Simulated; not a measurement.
A crystal relaxed with r2SCAN in a plane-wave code has space group Cmmm (No. 65) and a = 7.400 Å, b = 10.589 Å, c = 3.768 Å.

```json
{"atom": "Cd", "site": "2a", "x": "0.0000", "y": "0.0000", "z": "0.0000"}
{"atom": "Xx", "site": "4j", "x": "0.5000", "y": "0.1164", "z": "0.5000"}
{"atom": "Xx", "site": "4j", "x": "0.5000", "y": "0.3752", "z": "0.5000"}
{"atom": "Cd", "site": "4f", "x": "0.2500", "y": "0.7500", "z": "0.5000"}
{"atom": "Xx", "site": "8p", "x": "0.7349", "y": "0.8797", "z": "0.0000"}
{"atom": "Mg", "site": "2b", "x": "0.5000", "y": "0.0000", "z": "0.0000"}
```

With r2SCAN the valence top lies at Z and the conduction bottom at Γ, 4.00 eV higher; the smallest vertical gap, at Γ, is 4.21 eV. HSE06 gives an indirect gap of 5.40 eV, from Z to Γ; the least direct gap is 5.63 eV at Γ. The PBE gap is indirect, 3.31 eV (Z to Γ), below the direct gap of 3.53 eV at Γ. Meshes: r2SCAN 4×4×8, HSE06 4×4×4, PBE 4×4×8. r2SCAN's ε∞ is 2.5 along all three axes, to this precision.

**Question.** Which element is Xx?
A. Cl
B. H
C. I
D. F

**Answer.** D. Xx is F: MgCd3F8 on the sites of the fluorite structure (relaxed group Cmmm). Around Cd lie 8 F at 2.30–2.34 Å; around F lie 2 Mg at 2.25 Å and 2 Cd at 2.33 Å; around F lie 4 Cd at 2.28–2.30 Å; around Cd lie 8 F at 2.28–2.33 Å; around F lie 1 Mg at 2.16 Å and 3 Cd at 2.33–2.34 Å; around Mg lie 8 F at 2.16–2.25 Å.

(Calculated; spin-unpolarised; the phase may be known or hypothetical.)

The runs are scalar-relativistic, without spin-orbit coupling.

The meshes of the hybrids are coarse, so their gaps aren't converged to the digits shown.

For a response run the program warns that the ground state's bands aren't all converged, so ε∞ carries an extra error.

Timing: 7 timed runs behind this (inputs of 12 atoms) took 3.9 to 79 s of wall time each (median 11 s), on one NVIDIA H100 GPU, with 2 threads of AMD EPYC 7R13 (Zen 3). For example: r2SCAN single point, 3.9 s; PBE band structure, 5.7 s; r2SCAN relaxation, 7.4 s; PBE relaxation, 11 s; HSE06 single point, 74 s. This isn't a like-for-like benchmark. The hosts were shared with other jobs. The program was a development build.
